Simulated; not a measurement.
Method: DFT PBE, scalar-relativistic, plane waves, PAW. Settings: cutoff 420 eV, Γ-centred meshes spaced at most about 0.3 Å⁻¹, and about 0.25 Å⁻¹ or finer for metals (2π included), Gaussian smearing. No spin polarisation.

These are static total energies at zero pressure.

Question: Which of these relaxed structures of AlGeSbH₂ is the lowest in energy?
1.

Space group P2/m (No. 10). a = 6.196 Å, b = 4.228 Å, c = 6.951 Å, α = 90.00°, β = 100.18°, γ = 90.00°
| atom | site | symmetry | x | y | z |
| --- | --- | --- | --- | --- | --- |
| Al | 2m | m | 0.6740 | 0.0000 | 0.7731 |
| Ge | 2n | m | 0.1003 | 0.5000 | 0.6843 |
| Sb | 1h | 2/m | 0.5000 | 0.5000 | 0.5000 |
| Sb | 1e | 2/m | 0.5000 | 0.5000 | 0.0000 |
| H | 4o | 1 | 0.9492 | 0.2237 | 0.7659 |

2.

Space group I-4m2 (No. 119). a = 4.767 Å, b = 4.767 Å, c = 6.727 Å, α = 90.00°, β = 90.00°, γ = 90.00°
```
atom  site  symmetry       x       y       z
  Al    2a      -4m2  0.0000  0.0000  0.0000
  Ge    2d      -4m2  0.5000  0.0000  0.2500
  Sb    2c      -4m2  0.0000  0.5000  0.2500
   H    4e      2mm. 0.0000  0.0000  0.5571
```

3.

Space group Cmcm (No. 63). a = 4.585 Å, b = 13.818 Å, c = 5.671 Å, α = 90.00°, β = 90.00°, γ = 90.00°
| atom | site | symmetry | x | y | z |
| --- | --- | --- | --- | --- | --- |
| Al | 4c | m2m | 0.5000 | 0.9973 | 0.2500 |
| Ge | 4c | m2m | 0.5000 | 0.8089 | 0.2500 |
| Sb | 4c | m2m | 0.0000 | 0.7010 | 0.2500 |
| H | 8e | 2.. | 0.2542 | 0.0000 | 0.0000 |

4.

Space group Pmm2 (No. 25). a = 3.350 Å, b = 5.148 Å, c = 4.842 Å, α = 90.00°, β = 90.00°, γ = 90.00°
| atom | site | symmetry | x | y | z |
| --- | --- | --- | --- | --- | --- |
| Al | 1d | mm2 | 0.5000 | 0.5000 | 0.6121 |
| Ge | 1c | mm2 | 0.5000 | 0.0000 | 0.4476 |
| Sb | 1a | mm2 | 0.0000 | 0.0000 | 0.9857 |
| H | 1b | mm2 | 0.0000 | 0.5000 | 0.5057 |
| H | 1d | mm2 | 0.5000 | 0.5000 | 0.9490 |

Answer: 3. The next of these, cell 2, lies 110 meV/atom higher. Cell 2 holds H–H pairs as short as in free H₂ molecules (shortest 0.77 Å) (bonds between like non-metal atoms; other contacts aren't counted). All come from invented guesses. Even the lowest of the cells shown lies +0.13 eV/atom against the elements.

Spin–orbit coupling, which can matter for Sb, is left out. With hydrogen, zero-point motion can shift such differences by 10 meV/atom or more. Cells relaxed within their symmetry can be saddle points. Some structure types and database cells were kept out of the candidates from the start, so a known form may be missing.
